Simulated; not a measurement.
Computed with DFT PBE, scalar-relativistic, plane waves, PAW. All cells share a 420 eV cutoff and Γ-centred k meshes spaced at most about 0.3 Å⁻¹ (about 0.25 or finer for metals, 2π included). No spin polarisation.

These are static total energies at zero pressure.

Question: Which of these relaxed structures of Si2Bi2Te is the lowest in energy?
A.

```cif
data_structure
_symmetry_space_group_name_H-M 'P-3m1'
_symmetry_Int_Tables_number 164
_cell_length_a 3.8899
_cell_length_b 3.8899
_cell_length_c 10.1463
_cell_angle_alpha 90.000
_cell_angle_beta 90.000
_cell_angle_gamma 120.000
_cell_volume 132.96
loop_
_atom_site_label
_atom_site_type_symbol
_atom_site_symmetry_multiplicity
_atom_site_Wyckoff_symbol
_atom_site_fract_x
_atom_site_fract_y
_atom_site_fract_z
_atom_site_occupancy
Si1 Si 2 d 0.66667 0.33333 0.45174 1
Bi1 Bi 2 d 0.66667 0.33333 0.77482 1
Te1 Te 1 a 0.00000 0.00000 0.00000 1
```

B.

```cif
data_structure
_symmetry_space_group_name_H-M 'I4/mmm'
_symmetry_Int_Tables_number 139
_cell_length_a 3.8598
_cell_length_b 3.8598
_cell_length_c 17.2441
_cell_angle_alpha 90.000
_cell_angle_beta 90.000
_cell_angle_gamma 90.000
_cell_volume 256.90
loop_
_atom_site_label
_atom_site_type_symbol
_atom_site_symmetry_multiplicity
_atom_site_Wyckoff_symbol
_atom_site_fract_x
_atom_site_fract_y
_atom_site_fract_z
_atom_site_occupancy
Si1 Si 4 d 0.00000 0.50000 0.25000 1
Bi1 Bi 4 e 0.50000 0.50000 0.11430 1
Te1 Te 2 a 0.00000 0.00000 0.00000 1
```

C.

```cif
data_structure
_symmetry_space_group_name_H-M 'P-6m2'
_symmetry_Int_Tables_number 187
_cell_length_a 5.2779
_cell_length_b 5.2779
_cell_length_c 5.7970
_cell_angle_alpha 90.000
_cell_angle_beta 90.000
_cell_angle_gamma 120.000
_cell_volume 139.85
loop_
_atom_site_label
_atom_site_type_symbol
_atom_site_symmetry_multiplicity
_atom_site_Wyckoff_symbol
_atom_site_fract_x
_atom_site_fract_y
_atom_site_fract_z
_atom_site_occupancy
Si1 Si 1 d 0.33333 0.66667 0.50000 1
Si2 Si 1 b 0.00000 0.00000 0.50000 1
Bi1 Bi 1 f 0.66667 0.33333 0.50000 1
Bi2 Bi 1 c 0.33333 0.66667 0.00000 1
Te1 Te 1 a 0.00000 0.00000 0.00000 1
```

D.

```cif
data_structure
_symmetry_space_group_name_H-M 'P-3m1'
_symmetry_Int_Tables_number 164
_cell_length_a 4.2364
_cell_length_b 4.2364
_cell_length_c 9.7626
_cell_angle_alpha 90.000
_cell_angle_beta 90.000
_cell_angle_gamma 120.000
_cell_volume 151.74
loop_
_atom_site_label
_atom_site_type_symbol
_atom_site_symmetry_multiplicity
_atom_site_Wyckoff_symbol
_atom_site_fract_x
_atom_site_fract_y
_atom_site_fract_z
_atom_site_occupancy
Si1 Si 2 c 0.00000 0.00000 0.38257 1
Bi1 Bi 2 d 0.33333 0.66667 0.75854 1
Te1 Te 1 a 0.00000 0.00000 0.00000 1
```

E.

```cif
data_structure
_symmetry_space_group_name_H-M 'P6mm'
_symmetry_Int_Tables_number 183
_cell_length_a 5.4020
_cell_length_b 5.4020
_cell_length_c 7.8319
_cell_angle_alpha 90.000
_cell_angle_beta 90.000
_cell_angle_gamma 120.000
_cell_volume 197.93
loop_
_atom_site_label
_atom_site_type_symbol
_atom_site_symmetry_multiplicity
_atom_site_Wyckoff_symbol
_atom_site_fract_x
_atom_site_fract_y
_atom_site_fract_z
_atom_site_occupancy
Si1 Si 1 a 0.00000 0.00000 0.84588 1
Si2 Si 1 a 0.00000 0.00000 0.54352 1
Bi1 Bi 2 b 0.33333 0.66667 0.66468 1
Te1 Te 1 a 0.00000 0.00000 0.14892 1
```

Answer: A. The next of these, B, lies 57 meV/atom higher. Forms: A P-3m1; B I4/mmm; D P-3m1; C P-6m2; E P6mm. Counting Si or Te atoms around Bi (for each partner element, those within 1.25 times its shortest distance or 1.15 times the sum of covalent radii, where it is the nearest in units of that sum or under 1.3; the shortest distance is added where it exceeds 1.18 times the sum of covalent radii; a slash parts the counts of unlike sites): A has Bi 7; B has Bi 8; D has Bi 6; C has Bi 5/6; E has Bi 6 from 3.3 Å. A holds Si–Si nets (shortest 2.45 Å); D holds Si–Si pairs (shortest 2.29 Å); E holds Si–Si pairs (shortest 2.37 Å) (bonds between like non-metal atoms; other contacts aren't counted). All come from invented guesses. Even the lowest of the cells shown lies +0.23 eV/atom against the elements.

These runs have no spin–orbit coupling, which can matter for Bi and Te. Cells relaxed within their symmetry can be saddle points. Some candidate types were left out of the draw beforehand, so a known form may be missing.
